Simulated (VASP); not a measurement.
Input of a VASP 6.6.1 run:

Contents of INCAR:

```
SYSTEM = SiO2
PREC = Accurate
ENCUT = 520
EDIFF = 1E-6
ISMEAR = 0
SIGMA = 0.1
LREAL = .False.
LASPH = .True.
NELM = 100
ALGO = Normal
ISIF = 2
LWAVE = .False.
LCHARG = .False.
GGA = PE
NBANDS = 34
```

Contents of KPOINTS:

```
Automatic mesh
0
Gamma
  4 4 4
  0 0 0
```

File POSCAR:

```
SiO2
1.0
    4.3452315144     -2.5209417402      0.0000000000
    4.3452315144      2.5209417402      0.0000000000
   -0.0251108042      0.0000000000      5.5104166848
Si O
3 6
Direct
    0.5207080530      0.4792919470      0.5000000000
    0.0013756987      0.5233880224      0.8333687648
    0.4766119776      0.9986243013      0.1666312352
    0.2541050608      0.5888805939      0.7050111192
    0.8379856351      0.4188837650      0.6275580809
    0.5811162350      0.1620143649      0.3724419191
    0.4111194061      0.7458949392      0.2949888808
    0.1639474875      0.2509802281      0.0336268773
    0.7490197719      0.8360525125      0.9663731227
```

Potentials or basis: VASP PAW PBE potentials, release 64 (Si, O).

Launch:

```bash
$ cat potpaw_PBE.64/Si/POTCAR potpaw_PBE.64/O/POTCAR > POTCAR
$ mpirun -np 1 vasp_std > vasp.out
```

Task: What does it give for the largest force?

Result: 0.084 eV/Å.

Task: What does it give for the band gap on the k mesh?

Result: 5.67 eV, indirect (least direct gap 6.00 eV).

Task: Estimate the pressure.

Result: 0.2 GPa.

Forces on the atoms (eV/Å):
```
Si   0.000 -0.019  0.000
Si  -0.036 -0.051 -0.006
Si   0.036 -0.051  0.006
O   -0.047  0.014  0.048
O    0.013 -0.022 -0.007
O   -0.013 -0.022  0.007
O    0.047  0.014 -0.048
O   -0.014  0.068 -0.047
O    0.014  0.068  0.047
```

A k mesh can miss the band edges.

Cost: the PBE single point behind this (9 atoms in its input) took 83 s of wall time on one MPI rank of Intel Xeon Platinum 8259CL (Skylake/Cascade Lake). The host was shared with other jobs, which can slow a run.
